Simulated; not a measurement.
# Au(110) / 3 layers Ag(110) / Au(110): resistance against film thickness

Wanted: interface resistance and thickness dependence for Au(110) / 3 layers Ag(110) / Au(110).

Main program and level: unnamed code; plane-wave DFT, LDA, PAW files; ballistic transport by layer matching (Landauer), zero bias; PAW set soft_1.

### Step 1. The structure

The cell holds 16 atoms: 13 Au and 3 Ag. Cell: a = 2.884 Å, b = 4.078 Å, c = 23.095 Å, α = 90.0°, β = 90.0°, γ = 90.0°. It derives from Au and Ag. Regions: lead, 13 atoms (13 Au); films, 3 atoms (3 Ag). The structure is stacked along c, and the current runs across the ab planes.

### Step 2. With 3 layers

The film is laid into the lead at the lead's in-plane lattice, and the cell closes on the lead's own image. The mesh across the current, 26×18, is finer than the density's, because channels open and close sharply across the zone. Energies from -1 to 1 eV in steps of 0.036 eV cover the slope of the Fermi function at 300 K, so the program can form a conductance.

Contents of input.yaml:

```yaml
crystal:
  lattice:
    - [2.8837582304, 0.0, 0.0]
    - [0.0, 4.07825, 0.0]
    - [0.0, 0.0, 23.0954119327]
  atoms:
    - { symbol: Au, position: [0.0, 0.0, 0.0312157046] }
    - { symbol: Au, position: [0.5, 0.5, 0.0936471139] }
    - { symbol: Au, position: [0.0, 0.0, 0.1560785232] }
    - { symbol: Au, position: [0.5, 0.5, 0.2185099325] }
    - { symbol: Au, position: [0.0, 0.0, 0.2809413418] }
    - { symbol: Au, position: [0.5, 0.5, 0.3433727511] }
    - { symbol: Ag, position: [0.0, 0.0, 0.405987069] }
    - { symbol: Ag, position: [0.5, 0.5, 0.4687842954] }
    - { symbol: Ag, position: [0.0, 0.0, 0.5315815217] }
    - { symbol: Au, position: [0.5, 0.5, 0.5941958396] }
    - { symbol: Au, position: [0.0, 0.0, 0.6566272489] }
    - { symbol: Au, position: [0.5, 0.5, 0.7190586582] }
    - { symbol: Au, position: [0.0, 0.0, 0.7814900675] }
    - { symbol: Au, position: [0.5, 0.5, 0.8439214768] }
    - { symbol: Au, position: [0.0, 0.0, 0.9063528861] }
    - { symbol: Au, position: [0.5, 0.5, 0.9687842954] }
kpoints:
  mp_grid: { grid: [13, 9, 2] }
hamiltonian:
  xc: lda
  pseudopotentials: { kind: paw, paw: { folder: soft_1 }, xc_functional: pbe }
scf:
  occupations: { method: fermi_dirac, width: 0.1 }
output:
  transmission: { leads: [[0, 1]], kmesh: [26, 18], e_range: [-1.0, 1.0], de: 0.036 }
  write_potential: true
  write_density: true
  volumetric_format: npy
  elf: true
```

On the command line:

```bash
$ dft run input.yaml --threads 4 --pin off --max-ram 8192MiB --backend cpu --events-out ev --progress --plain --runs-dir out
```

Numbers of over 12 decimals in the logs are rounded to 6 here.

The log of the run:

```text
Engine: dft, x86_64-unknown-linux-gnu
Pseudopotentials: kind: paw
Pseudopotential: Au, paw, valence charge 19, recommended cutoff 420 eV (normal), soft_1/Au.paw
Pseudopotential: Ag, paw, valence charge 19, recommended cutoff 420 eV (normal), soft_1/Ag.paw
Functional definition: SPW92
  exchange = slater_x
  correlation = pw_c
Crystal: 16 atoms, lattice volume = 271.618 Å³
Basis set: ecut = 420 eV, 5297 PW (Γ)
Bands: 183, of which v1, the nominal top of the filled ones, is band 152 counted from 1 (151 counted from 0)
Symmetry: 8 space group operations
Space group: Pmmm (ITA 47), of the structure as read, at distance tolerance 6.5e-5 Å
k-points: 70 of 234
Non-local potential: Au, projectors of the file, l = 0: 3, l = 1: 2, l = 2: 2, l = 3: 1
Non-local potential: Ag, projectors of the file, l = 0: 3, l = 1: 2, l = 2: 2, l = 3: 1
PAW form: soft (Blöchl's): semilocal exchange-correlation on the pseudo side does not see the compensation charge
PAW frozen core: Au, regenerated for the run's functional, and the local potential with it (the file was generated under x = pbe(κ = 0.804, μ = 0.219515), c = pbe(β = 0.066725))
PAW frozen core: Ag, regenerated for the run's functional, and the local potential with it (the file was generated under x = pbe(κ = 0.804, μ = 0.219515), c = pbe(β = 0.066725))
PAW one-centre angular grid: Au, 590 points (default); XC on 64 Gauss nodes
PAW one-centre angular grid: Ag, 590 points (default); XC on 64 Gauss nodes
Initial density: superposition of atomic densities (chi_scale 0.1, normalization cell, long waves of neutral atoms (reshape's long-wave potential 17.22 eV rms, cloud 2.81 Å wide))
Initial wavefunctions: pseudopotential atomic-orbital guess
Functional: x = slater, c = lda
SCF iter   1: F=—  HF=-189657.128448 eV  |F-HF|=—  |Δ(HF+E_count)|=         —  Δρ=1.23e-1  dr2=2.02e2  ethr=3.10e-3  ⟨swp⟩=4.6  Hψ=38839  notcnv=0  defer=571
preconditioner: auto → Kerker (q_TF=auto, 2.780 Å⁻¹)  [metal: Δε(μ)=0.016 eV  Ē_g=10.366 eV  σ=0.100 eV  W_gap=0.04  n_scr=100 (ndim 8)  ℏωp=29.9 eV  f_vac=0.000  D(μ)=6.74/eV (n_scr^D=36)]
SCF iter   2: F=—  HF=-189645.694388 eV  |F-HF|=—  |Δ(HF+E_count)|=    1.14e1  Δρ=6.27e-2  dr2=9.46e1  ethr=3.10e-3  ⟨swp⟩=2.2  Hψ=21220  notcnv=0  defer=1222
SCF iter   3: F=—  HF=-189639.114593 eV  |F-HF|=—  |Δ(HF+E_count)|=    6.58e0  Δρ=1.64e-2  dr2=1.77e1  ethr=3.10e-3  ⟨swp⟩=2.5  Hψ=20311  notcnv=0  defer=1268
SCF iter   4: F=—  HF=-189637.936737 eV  |F-HF|=—  |Δ(HF+E_count)|=    1.18e0  Δρ=8.33e-3  dr2=1.40e0  ethr=3.10e-3  ⟨swp⟩=1.8  Hψ=14953  notcnv=0  defer=1294
SCF iter   5: F=—  HF=-189637.789756 eV  |F-HF|=—  |Δ(HF+E_count)|=   1.47e-1  Δρ=3.66e-3  dr2=2.01e-1  ethr=4.60e-4  ⟨swp⟩=2.1  Hψ=14920  notcnv=0  defer=1325
SCF iter   6: F=—  HF=-189637.771589 eV  |F-HF|=—  |Δ(HF+E_count)|=   1.82e-2  Δρ=1.07e-3  dr2=2.08e-2  ethr=6.60e-5  ⟨swp⟩=1.3  Hψ=11945  notcnv=0  defer=1325
SCF iter   7: F=—  HF=-189637.769968 eV  |F-HF|=—  |Δ(HF+E_count)|=   1.62e-3  Δρ=3.31e-4  dr2=4.59e-3  ethr=6.85e-6  ⟨swp⟩=1.3  Hψ=12445  notcnv=0  defer=1318
SCF iter   8: F=—  HF=-189637.769626 eV  |F-HF|=—  |Δ(HF+E_count)|=   3.42e-4  Δρ=1.37e-4  dr2=8.70e-4  ethr=1.51e-6  ⟨swp⟩=1.3  Hψ=11553  notcnv=0  defer=1318
SCF iter   9: F=—  HF=-189637.769577 eV  |F-HF|=—  |Δ(HF+E_count)|=   4.86e-5  Δρ=6.72e-5  dr2=9.91e-5  ethr=2.86e-7  ⟨swp⟩=1.3  Hψ=11555  notcnv=0  defer=1318
SCF iter  10: F=—  HF=-189637.769624 eV  |F-HF|=—  |Δ(HF+E_count)|=   4.69e-5  Δρ=3.31e-5  dr2=3.21e-5  ethr=3.26e-8  ⟨swp⟩=1.7  Hψ=13484  notcnv=0  defer=1318
SCF iter  11: F=—  HF=-189637.769623 eV  |F-HF|=—  |Δ(HF+E_count)|=   1.29e-6  Δρ=1.42e-5  dr2=7.71e-6  ethr=1.06e-8  ⟨swp⟩=1.3  Hψ=11511  notcnv=0  defer=1318
SCF iter  12: F=—  HF=-189637.769623 eV  |F-HF|=—  |Δ(HF+E_count)|=   3.04e-7  Δρ=7.93e-6  dr2=9.58e-7  ethr=2.54e-9  ⟨swp⟩=1.0  Hψ=11490  notcnv=0  defer=1318
SCF iter  13: F=—  HF=-189637.769623 eV  |F-HF|=—  |Δ(HF+E_count)|=   7.85e-8  Δρ=2.26e-6  dr2=2.29e-7  ethr=3.15e-10  ⟨swp⟩=2.0  Hψ=15507  notcnv=0  defer=1318
SCF iter  14: F=-189637.769623 eV  HF=-189637.769623 eV  |F-HF|=2.51e-8  |Δ(HF+E_count)|=   1.14e-8  Δρ=1.20e-6  dr2=2.60e-8  ethr=3.29e-11  ⟨swp⟩=10.4  Hψ=49424  notcnv=0
SCF 1 converged in 14 iterations: F = -189637.769623 eV  dr2 = 2.60e-8
  greatest PAW one-centre occupation: 1.001 electrons in one spin orbital (limit 2), on the Au atom at site 9 (counted from 0), in its partial waves of l = 0
transmission: 504 of 5040 steps passed
transmission: 1008 of 5040 steps passed
[...]
transmission: 5040 of 5040 steps passed
SCF converged after 14 iterations
Free energy (F): -189637.769623 eV
Harris-Foulkes:  -189637.769623 eV  (|F-HF|=2.51e-8)
Internal energy: -189637.626823 eV  (E = F + TS)
E sigma→0 (E₀):  -189637.698223 eV
Entropy (-TS):   -0.142799 eV (-8.925 meV/atom)
Fermi energy:    19.660485 eV
--- Per-component energies (eV) ---
  E_band       = -3508.781217
  E_kinetic    = 8917.826773
  E_local      = -28347.762632  (includes V_loc(G=0)·N_el)
  E_nonlocal   = 1485.452225
  E_hartree    = 12582.039303
  E_xc         = -3258.747115
  E_vxc        = -4000.919147  (∫ρ·V_xc dr)
  E_paw        = -134291.444488  (= ΣΔE_a)
  E_vpaw       = -6727.484582  (= ΣTr[D̂ρ^β])
  E_aug_tail   = 0.021655  (compensation charges beyond the density's cutoff)
  E_ewald      = -46733.982665
  E_core_change = 8.970121  (= ΣΔE_core)
  E_smearing   = -0.142799  (= −TS)
  E_closure    = -0.000000  (closes the sum)
  Σ components = -189637.769623   (vs F -189637.769623, Δ=0.00e0)
--- Band table (eV; the first three rows and the last of 70) ---
  k-point 0: bands = [... 148 lower, 17.8794, 17.8987, 17.9984, 19.2754, 19.3274, 20.6922, 21.3436, 21.4039, ... 27 higher]
  k-point 1: bands = [... 148 lower, 17.9012, 17.9978, 18.3968, 18.4792, 20.2843, 20.2883, 20.9367, 21.2015, ... 27 higher]
  k-point 2: bands = [... 148 lower, 17.7662, 17.8684, 17.8910, 19.2610, 19.3111, 19.7765, 20.8236, 21.0951, ... 27 higher]
  k-point 69: bands = [... 148 lower, 20.3834, 20.5946, 21.1276, 21.3221, 21.8721, 21.9553, 22.6261, 22.6507, ... 27 higher]
--- Transmission ---
  basis      : 101 plane waves across, 36 finite elements along
  points     : 140, standing for a mesh of 26 x 18
  filling    : by the input's occupations and mesh, since the crystals that have channels conduct as metals do. If one of these is a semiconductor, that mesh has misplaced its level
  energies   : 56 from -1.000000 to 0.980000 eV about the Fermi level, 0.036000 eV apart; the leads are filled to 0.000000 eV, and channels, transmission and decay are at 0.008000 eV
  crystal 0  : Au1, at the sites [0, 1], period 1.4419 Å, over 18.74 Å; its Hamiltonian steps by up to 1.3 meV
    offset         : up to 0.0000 Å between an atom of the period and one for which it stands
    filled         : 6.6 meV over the level at which it is neutral
    channels       : 1.391026e0 a spin
    conductance    : 9.1799e14 S/m² at 300 K; may be off by some 0.0 % by where its bands' edges are placed, 4.9 % from the k-mesh, 0.0 % from the distance to neutral
    slowest decay  : 0.0202 /Å at (0.0769, 0.4444)
  junction   : crystal 0 to crystal 0, -0.70 to 20.96 Å
    transmission   : 1.250550e0 a spin
    conductance    : 8.2695e14 S/m² at 300 K (7.8936e14 on every other point, 8.2666e14 on every other energy)
    error estimate : 0.0 % from the energy spacing and 0.0 % from band edges of the leads and from resonances (wavevectors taken as independent; lower de), 5.0 % from the k-mesh, 0.1 % from the steps of its leads' Hamiltonians or their offsets (lay more layers), 0.0 % from the distance to neutral
    resistance     : 1.1993e-4 Ω µm² beyond half of each lead's own
```

The job ended after 6.2 min (4 threads of Intel Xeon Platinum 8375C at 2.90GHz (Ice Lake), shared host; peak memory 2.7 GiB).

In the SCF lines HF is the Harris–Foulkes energy and dr2 the Hartree energy of the density residual, in eV; the loop may stop once dr2 is under the threshold and the program's other checks hold. Hψ counts applications of the Hamiltonian.

This step gave:

```
free energy                                                                : -189637.7696 eV
energy at zero smearing                                                    : -189637.6982 eV
Fermi energy                                                               : 19.66 eV
cell area                                                                  : 11.76 Å²
step of the lead's potential                                               : 1.3 meV
ballistic conductance of the lead                                          : 9.18e14 S/m²
estimated errors of the lead's conductance                                 : 0, 4.9, 0 % (band edges, k-mesh, distance from neutral)
lead conductance per cell                                                  : 1.393 G₀
conductance of the junction                                                : 8.27e14 S/m²
junction conductance per cell                                              : 1.255 G₀
estimated errors of the junction's conductance                             : 0, 0, 5, 0.1, 0 % (energy step, band edges, k-mesh, leads' steps, distance from neutral)
area resistance that the stack adds (contact term taken off, spin by spin) : 0.1199 fΩ m²
```

Per spin. Transmission, zone mean against energy, zero at the Fermi level:

energy (eV), transmission, zone mean and a bar from the least value:
```
   -1.000       1.07 
   -0.964       1.08 #
   -0.892       1.09 ###
   -0.856       1.10 ####
   -0.784       1.13 #######
   -0.748       1.13 #######
   -0.676       1.15 #########
   -0.640       1.16 ##########
   -0.568       1.17 ############
   -0.532       1.18 ############
   -0.460       1.18 #############
   -0.424       1.19 ##############
   -0.352       1.20 ###############
   -0.316       1.21 ################
   -0.244       1.23 ##################
   -0.208       1.23 ##################
   -0.136       1.24 ###################
   -0.100       1.26 #####################
   -0.028       1.26 ######################
    0.008       1.25 #####################
    0.080       1.25 #####################
    0.116       1.26 #####################
    0.188       1.28 ########################
    0.224       1.28 ########################
    0.296       1.29 #########################
    0.332       1.30 ##########################
    0.404       1.32 #############################
    0.440       1.32 #############################
    0.476       1.32 #############################
    0.512       1.31 ###########################
    0.548       1.29 #########################
    0.620       1.29 ##########################
    0.656       1.30 ##########################
    0.728       1.31 ############################
    0.764       1.32 #############################
    0.836       1.33 ##############################
    0.872       1.33 ##############################
    0.908       1.33 ##############################
    0.944       1.32 #############################
    0.980       1.32 #############################
```

Per spin. The open channels, zone mean, lead by energy, zero at the Fermi level:

```csv
energy (eV),"open channels, zone mean, lead"
-1.000,1.19
-0.928,1.20
-0.856,1.24
-0.784,1.26
-0.712,1.27
-0.676,1.27
-0.604,1.29
-0.532,1.32
-0.460,1.31
-0.388,1.34
-0.316,1.36
-0.244,1.36
-0.172,1.36
-0.100,1.40
-0.028,1.40
0.008,1.39
0.080,1.39
0.152,1.43
0.224,1.43
0.296,1.44
0.368,1.46
0.440,1.47
0.512,1.46
0.584,1.44
0.656,1.46
0.692,1.46
0.764,1.48
0.836,1.49
0.908,1.51
0.980,1.50
```

Transmission over k1 and k2. At 0.0080 eV from the Fermi level.

Ten even steps from '0' (0.00) to '9' (1.98):
```
77778888889000009888888777
88449888889999999888889448
84445588888899988888855444
84455555888888888885555544
94555555558888888555555554
94555555555777775555555554
95555555555555555555555555
95555555555555555555555555
95555555555555555555555555
95555555555555555555555555
95555555555555555555555555
94555555555777775555555554
94555555558888888555555554
84455555888888888885555544
84445588888899988888855444
88449888889999999888889448
77778888889000009888888777
77777888889000009888887777
```
Columns: k1 (b1) from -0.5 to 0.462; rows upwards: k2 (b2) from -0.5 to 0.444.

Open channels over k1 and k2. At 0.0080 eV from the Fermi level.

Ten even steps from '0' (0.00) to '9' (2.00):
```
99999999999000009999999999
99559999999999999999999559
95555599999999999999955555
95555555999999999995555555
95555555559999999555555555
95555555555999995555555555
95555555555559555555555555
95555555555555555555555555
95555555555555555555555555
95555555555555555555555555
95555555555559555555555555
95555555555999995555555555
95555555559999999555555555
95555555999999999995555555
95555599999999999999955555
99559999999999999999999559
99999999999000009999999999
99999999999000009999999999
```
Columns: k1 (b1) from -0.5 to 0.462; rows upwards: k2 (b2) from -0.5 to 0.444.

ELF in the ca plane at fractional y = 0.000, with atoms of Au and Ag within 0.2 Å of it. It is the smooth field of the valence electrons, not physical close to the nuclei.

Ten even steps from '0' (0.11) to '9' (0.82), each cell a mean:
```
86521246865212468652114686410136864112468642
55311135553111355531002444210124442001355531
32210012322000123211000121100011210001123210
11100001111000011110000000000000000000111100
22100011221000112110000111000001110000112110
44210124442101244421001333100013331001244421
66421245664212456642103565310135653102456542
97531247975212579753114797410147974112579752
```
Columns run along c (16.0 Å, from fractional 0.03 to 0.72 of the cell), rows up along a (2.9 Å). Atoms in or near the plane, at fractional coordinates: Au at (0.03, 0.00), Au at (0.16, 0.00), Au at (0.28, 0.00), Ag at (0.41, 0.00), Ag at (0.53, 0.00), Au at (0.66, 0.00).

Valence density in the ca plane at fractional y = 0.000, with atoms of Au and Ag within 0.2 Å of it. It is the smooth field of the valence electrons, not physical close to the nuclei.

Ten even steps from '0' (0 e/Å³) to '9' (21 e/Å³), each cell a mean:
```
54100013541000135310001474100014741000135310
21000001210000012100000121000001210000012100
00000000000000000000000000000000000000000000
00000000000000000000000000000000000000000000
00000000000000000000000000000000000000000000
10000000100000001000000010000000100000001000
32100002321000023200000243000002430000023200
65100014651000146410001696100015961000146410
```
Columns run along c (16.0 Å, from fractional 0.03 to 0.72 of the cell), rows up along a (2.9 Å). Atoms in or near the plane, at fractional coordinates: Au at (0.03, 0.00), Au at (0.16, 0.00), Au at (0.28, 0.00), Ag at (0.41, 0.00), Ag at (0.53, 0.00), Au at (0.66, 0.00).

Electrostatic potential energy in the ca plane at fractional y = 0.000, with atoms of Au and Ag within 0.2 Å of it. With pseudopotentials it is smooth inside the atoms' cores, unlike the true potential.

Ten even steps from '0' (-30 eV) to '9' (23 eV), each cell a mean:
```
00379830002898300037984464489854644898300038
12689963126999631269996444699974446999621269
67899997678999976789999777999997779999976789
99999999999999999999999999999999999999999999
88999998889999988899999888999999889999988899
45799985457999853579998655899986558999754579
01489851014898410148985444589854445898410148
00279830002797300027984585489845854798200027
```
Columns run along c (16.0 Å, from fractional 0.03 to 0.72 of the cell; values clipped at the 3rd and 97th percentile), rows up along a (2.9 Å). Atoms in or near the plane, at fractional coordinates: Au at (0.03, 0.00), Au at (0.16, 0.00), Au at (0.28, 0.00), Ag at (0.41, 0.00), Ag at (0.53, 0.00), Au at (0.66, 0.00).

The lead's potential steps by 1.3 meV from period to period, small in itself. The program estimates the junction's conductance to 5 % from the k-mesh, 0 % from the leads' distance from neutral and 0.1 % from their steps.

By hand: 1/G − 1/G_lead = 1/0.8269 − 1/0.9180 = 0.120 fΩ m² with G in 10¹⁵ S/m².

[end of part 1 of 2]

[Logs are printed without paths, hosts, clocks, repeated set-up lines and the standing remarks that a program may print on its own settings, such as how far it seeks lower states.]

[Hosts, paths, dates, database ids (printed as entryN), source tags and the programs' standing remarks are cut or masked in the printed files.]
